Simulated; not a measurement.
Elements on the sites of an ideal bcc lattice, at a guessed lattice constant:

```
Li Al Si Ca Zn
1.0
    -5.29070    5.29070   -1.76357
    -5.29070   -1.76357    5.29070
     1.76357    5.29070    5.29070
Li Al Si Ca Zn
4 4 4 4 4
Direct
  0.30000 0.80000 0.30000
  0.50000 0.00000 0.50000
  0.30000 0.30000 0.80000
  0.90000 0.40000 0.90000
  0.60000 0.10000 0.10000
  0.40000 0.40000 0.40000
  0.00000 0.50000 0.50000
  0.60000 0.60000 0.60000
  0.50000 0.50000 0.00000
  0.70000 0.70000 0.20000
  0.10000 0.10000 0.60000
  0.40000 0.90000 0.90000
  0.00000 0.00000 0.00000
  0.10000 0.60000 0.10000
  0.20000 0.20000 0.20000
  0.80000 0.30000 0.30000
  0.90000 0.90000 0.40000
  0.70000 0.20000 0.70000
  0.20000 0.70000 0.70000
  0.80000 0.80000 0.80000
```

Cell and atoms were relaxed without symmetry on coarser meshes and computed once more. The calculation used DFT PBE, scalar-relativistic, plane waves, PAW.

Cutoff 420 eV; k points 5×4×6 on the computed 20-atom cell (Γ-centred); Gaussian smearing, width 0.10 eV; no spin polarisation.

The relaxation ran on 2×2×2 (shifted) and then 3×3×4 k points with a smearing of 0.1 eV, from sites shaken by 0.02 Å.

Task: What does the relaxation give?

Result: A volume of 19.71 Å³/atom and no gap on the mesh. It lies 0.14 eV/atom below the elements' standard states (static lattices, no corrections for gases). The atoms leave their sites by 1.19 Å (root mean square) and 2.10 Å at most, and the cell stretches by up to 21.0 % at fixed volume, so the lattice hasn't survived.

```
Li Al Si Ca Zn
1.0
    -4.92125    5.60557   -2.01568
    -5.63650   -2.63450    5.86858
     1.19400    4.48075    4.06215
Li Al Si Ca Zn
4 4 4 4 4
Direct
  0.42981 0.81495 0.38785
  0.56173 0.01179 0.63001
  0.36781 0.31151 0.79075
  0.69583 0.31296 0.80017
  0.62789 0.01022 0.04006
  0.26081 0.52677 0.47645
  0.90598 0.55306 0.52501
  0.55134 0.58519 0.64111
  0.47712 0.49152 0.09826
  0.71434 0.65174 0.19773
  0.04142 0.31142 0.74554
  0.45559 0.77494 0.94866
  0.13937 0.98575 0.92624
  0.11191 0.59165 0.99364
  0.27460 0.18555 0.33164
  0.77649 0.29375 0.25461
  0.82146 0.90549 0.32249
  0.89138 0.07446 0.62953
  0.09234 0.82205 0.47788
  0.79987 0.77786 0.79193
```

Cost: 2 runs of about 21 core-minutes in all (earlier runs that led there not counted), on Arm Neoverse V2 (shared hosts).